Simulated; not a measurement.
SrZrO₂: rattling a relaxed structure

It was reached by relaxing an invented guess, and it needn't be the stable form of this composition.

Method: DFT PBE, scalar-relativistic, plane waves, PAW. Settings: cutoff 420 eV, Γ-centred mesh 12×12×14 on the computed 4-atom cell, Gaussian smearing of 0.10 eV; no spin polarisation.

The cell below (4 atoms, space group P4/mmm (No. 123)) is relaxed within its symmetry.

```
CELL_PARAMETERS angstrom
4.22550 0.00000 0.00000
0.00000 4.22550 0.00000
0.00000 0.00000 3.64509
ATOMIC_POSITIONS crystal
Sr 0.50000 0.50000 0.50000
Zr 0.00000 0.00000 0.00000
O 0.50000 0.00000 0.00000
O 0.00000 0.50000 0.00000
```

For the test a repeat of it with 8 atoms (edges 4.23, 4.23, 7.29 Å) was strained at random (σ = 1.5 % a component), the atoms were moved at random (σ = 0.05 Å), and all was relaxed again on a coarse 6×6×4 mesh (in the run’s order of axes) with 0.20 eV smearing, with no symmetry imposed.

**Question.** What happens?

**Answer.** It returns, within 1 meV/atom of the unmoved cell on that mesh and with the same symmetry when read at 0.1 Å. No instability shows in this cell; modes of other wave vectors, which need another repeat, aren't tested.

Wall-clock times, where recorded: PBE single point (8 atoms), 10 s; PBE cell relaxation (2 runs, 4 to 8 atoms), 2.4 to 5.5 min each. They ran on one thread of Arm Neoverse V1. This isn't a like-for-like benchmark. The hosts were shared with other jobs. The program was a development build.
